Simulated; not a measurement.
Input

```yaml
crystal:
  lattice:
    - [0.0, 2.4761568683, 2.4761568683]
    - [2.4761568683, 0.0, 2.4761568683]
    - [2.4761568683, 2.4761568683, 0.0]
  atoms:
    - { symbol: Mn, position: [0.125, 0.125, 0.125] }
    - { symbol: Mn, position: [0.875, 0.875, 0.875] }
hamiltonian:
  xc: pbe
  pseudopotentials:
    kind: paw
    paw:
      Mn: "pseudopotentials/Mn.paw"
basis:
  ecutwfc: 420
  fft_grid_basis: typed
kpoints:
  mp_grid: { grid: [18, 18, 18], shift: [0, 0, 0] }
magnetization:
  spin_polarized: false
scf:
  occupations: { method: fermi_dirac, width: 0.1 }
```

Output

```
Engine: dft, x86_64-unknown-linux-gnu
Pseudopotentials: kind: paw
Pseudopotential: Mn, paw, valence charge 15, recommended cutoff 420 eV (normal) 
Functional definition: PBE
  parameter kappa = 0.804
  parameter beta = 0.06672455060314922
  exchange = pbe_x(kappa = kappa, mu = beta*pi^2/3)
  correlation = pbe_c(beta = beta)
Crystal: 2 atoms, lattice volume = 30.364 Å³
Basis set: ecut = 420 eV, 609 PW (Γ)
Bands: 19, of which v1, the nominal top of the filled ones, is band 15 counted from 1 (14 counted from 0)
Symmetry: 48 space group operations
Space group: Fd-3m (ITA 227), of the structure as read, at distance tolerance 3.1e-5 Å
k-points: 195 of 5832
Non-local potential: Mn, projectors of the file, l = 0: 3, l = 1: 2, l = 2: 3, l = 3: 1
PAW form: soft (Blöchl's): semilocal exchange-correlation on the pseudo side does not see the compensation charge
PAW one-centre angular grid: Mn, 590 points (default); XC on 64 Gauss nodes
Initial density: superposition of atomic densities (neutral atoms: chi_scale 0, normalization atom), corrected by the library's trained network
Initial wavefunctions: pseudopotential atomic-orbital guess
Functional: x = pbe(κ = 0.804, μ = 0.2195149727645171), c = pbe(β = 0.06672455060314922)
SCF iter   1: F=—  HF=-7794.879623 eV  |F-HF|=—  |Δ(HF+E_count)|=         —  Δρ=5.91e-3  dr2=5.44e-3  ethr=1.77e-3  ⟨swp⟩=3.1  Hψ=13808  notcnv=0
SCF iter   2: F=—  HF=-7794.880835 eV  |F-HF|=—  |Δ(HF+E_count)|=   1.21e-3  Δρ=3.41e-3  dr2=1.54e-3  ethr=1.81e-5  ⟨swp⟩=2.3  Hψ=8072  notcnv=0
SCF iter   3: F=—  HF=-7794.881835 eV  |F-HF|=—  |Δ(HF+E_count)|=   1.00e-3  Δρ=9.49e-4  dr2=1.82e-4  ethr=5.13e-6  ⟨swp⟩=2.0  Hψ=4360  notcnv=0
SCF iter   4: F=—  HF=-7794.881921 eV  |F-HF|=—  |Δ(HF+E_count)|=   8.60e-5  Δρ=3.51e-4  dr2=4.47e-5  ethr=6.07e-7  ⟨swp⟩=2.0  Hψ=5167  notcnv=0
SCF iter   5: F=—  HF=-7794.881927 eV  |F-HF|=—  |Δ(HF+E_count)|=   5.93e-6  Δρ=9.76e-5  dr2=3.00e-6  ethr=1.49e-7  ⟨swp⟩=2.0  Hψ=5051  notcnv=0
SCF iter   6: F=-7794.881928 eV  HF=-7794.881928 eV  |F-HF|=2.29e-8  |Δ(HF+E_count)|=   1.11e-6  Δρ=1.95e-5  dr2=7.39e-8  ethr=3.33e-10  ⟨swp⟩=2.0  Hψ=11112  notcnv=0
SCF 1 converged in 6 iterations: F = -7794.881928 eV  dr2 = 7.39e-8
SCF converged after 6 iterations
Free energy (F): -7794.881928 eV
Harris-Foulkes:  -7794.881928 eV  (|F-HF|=2.29e-8)
Internal energy: -7794.817240 eV  (E = F + TS)
E sigma→0 (E₀):  -7794.849584 eV
Entropy (-TS):   -0.064689 eV (-32.344 meV/atom)
Fermi energy:    12.997149 eV
--- Per-component energies (eV) ---
  E_band       = -519.477019
  E_kinetic    = 618.307448
  E_local      = -4356.967659  (includes V_loc(G=0)·N_el)
  E_nonlocal   = 482.052044
  E_hartree    = 1813.585229
  E_xc         = -228.263872
  E_vxc        = -292.252540  (∫ρ·V_xc dr)
  E_paw        = -2599.360315  (= ΣΔE_a)
  E_vpaw       = -597.784521  (= ΣTr[D̂ρ^β])
  E_aug_tail   = -0.000019  (compensation charges beyond the density's cutoff)
  E_ewald      = -3524.170095
  E_smearing   = -0.064689  (= −TS)
  E_closure    = -0.000000  (closes the sum)
  Σ components = -7794.881928   (vs F -7794.881928, Δ=0.00e0)
```

Run time: the run behind this (2 atoms in its input) took 8.4 s of wall time on one thread (processor not recorded). The program was a development build.
